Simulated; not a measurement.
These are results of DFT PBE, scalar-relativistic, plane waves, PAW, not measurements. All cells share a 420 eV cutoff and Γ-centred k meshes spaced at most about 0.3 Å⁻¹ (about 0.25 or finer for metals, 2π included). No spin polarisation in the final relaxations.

Each of these unrelaxed guesses is relaxed in cell and atoms within its symmetry. A guess keeps its type if space group and coordination stay and the shape of the cell changes little (axis ratios within about 15 %, angles within 6°); the volume may change.

1. Sn3PN

```cif
data_structure
_symmetry_space_group_name_H-M 'Amm2'
_symmetry_Int_Tables_number 38
_cell_length_a 4.5226
_cell_length_b 6.4877
_cell_length_c 6.5108
_cell_angle_alpha 90.000
_cell_angle_beta 90.000
_cell_angle_gamma 90.000
_cell_volume 191.04
loop_
_atom_site_label
_atom_site_type_symbol
_atom_site_symmetry_multiplicity
_atom_site_Wyckoff_symbol
_atom_site_fract_x
_atom_site_fract_y
_atom_site_fract_z
_atom_site_occupancy
Sn1 Sn 4 d 0.00000 0.75235 0.78106 1
Sn2 Sn 2 b 0.50000 0.50000 0.53430 1
P1 P 2 a 0.00000 0.50000 0.49964 1
N1 N 2 b 0.50000 0.50000 0.01195 1
```

2. Nb2SiN2

```cif
data_structure
_symmetry_space_group_name_H-M 'P-3m1'
_symmetry_Int_Tables_number 164
_cell_length_a 3.4868
_cell_length_b 3.4868
_cell_length_c 6.1032
_cell_angle_alpha 90.000
_cell_angle_beta 90.000
_cell_angle_gamma 120.000
_cell_volume 64.26
loop_
_atom_site_label
_atom_site_type_symbol
_atom_site_symmetry_multiplicity
_atom_site_Wyckoff_symbol
_atom_site_fract_x
_atom_site_fract_y
_atom_site_fract_z
_atom_site_occupancy
Nb1 Nb 2 d 0.33333 0.66667 0.29000 1
Si1 Si 1 a 0.00000 0.00000 0.00000 1
N1 N 2 d 0.33333 0.66667 0.62000 1
```

3. Ca2Zr2N

```cif
data_structure
_symmetry_space_group_name_H-M 'P4/mmm'
_symmetry_Int_Tables_number 123
_cell_length_a 4.2087
_cell_length_b 4.2087
_cell_length_c 5.7089
_cell_angle_alpha 90.000
_cell_angle_beta 90.000
_cell_angle_gamma 90.000
_cell_volume 101.12
loop_
_atom_site_label
_atom_site_type_symbol
_atom_site_symmetry_multiplicity
_atom_site_Wyckoff_symbol
_atom_site_fract_x
_atom_site_fract_y
_atom_site_fract_z
_atom_site_occupancy
Ca1 Ca 2 e 0.00000 0.50000 0.50000 1
Zr1 Zr 2 h 0.50000 0.50000 0.24000 1
N1 N 1 a 0.00000 0.00000 0.00000 1
```

4. Ir3Ru2

```cif
data_structure
_symmetry_space_group_name_H-M 'P-6m2'
_symmetry_Int_Tables_number 187
_cell_length_a 2.7108
_cell_length_b 2.7108
_cell_length_c 21.8069
_cell_angle_alpha 90.000
_cell_angle_beta 90.000
_cell_angle_gamma 120.000
_cell_volume 138.78
loop_
_atom_site_label
_atom_site_type_symbol
_atom_site_symmetry_multiplicity
_atom_site_Wyckoff_symbol
_atom_site_fract_x
_atom_site_fract_y
_atom_site_fract_z
_atom_site_occupancy
Ru1 Ru 2 i 0.66667 0.33333 0.10000 1
Ru2 Ru 2 i 0.66667 0.33333 0.30000 1
Ir1 Ir 1 c 0.33333 0.66667 0.00000 1
Ir2 Ir 2 h 0.33333 0.66667 0.20000 1
Ir3 Ir 2 h 0.33333 0.66667 0.40000 1
Ir4 Ir 1 f 0.66667 0.33333 0.50000 1
```

**Question.** Which guesses survive the relaxation?

**Answer.** Guesses 2 and 4 keep their type.

```
guess  kept  start group  end group  V start (Å³/atom)  V end  b/a and c/a, end over start  nearest neighbours start  nearest neighbours end
    1    no         Amm2       Amm2               19.1   21.8                   1.66, 1.94           N 12, P 6, Sn 2        N 5, P 6, Sn 1/2
    2   yes        P-3m1      P-3m1               12.9   13.6                   1.00, 1.07          N 4, Nb 4, Si 12        N 4, Nb 4, Si 12
    3    no       P4/mmm     P4/mmm               20.2   20.3                   1.00, 1.91          Ca 4, N 16, Zr 5         Ca 4, N 8, Zr 5
    4   yes        P-6m2      P-6m2               13.9   14.2                   1.00, 0.99              Ir 12, Ru 12            Ir 12, Ru 12
```

Neighbours count within 15 % of an atom's shortest distance; end groups are read at 0.02 Å (0.05 Å in metals).

Spin–orbit coupling, which can matter for Ir, is left out. Cells relaxed within their symmetry can be saddle points.

In counts of neighbours, a slash parts the counts of unlike sites.

Run times: 4 of the runs behind this (PBE cell relaxation; inputs of 5 to 10 atoms) took 43 s to 10 min of wall time each, on 1 to 4 threads of Arm Neoverse V1 or Arm Neoverse V2. Launch command of the longest: `dft run input.yaml --threads 1 --pin off --max-ram 2560MiB --backend cpu --events-out ev --progress --plain --runs-dir out`. The hosts were shared, and the program was a development build.
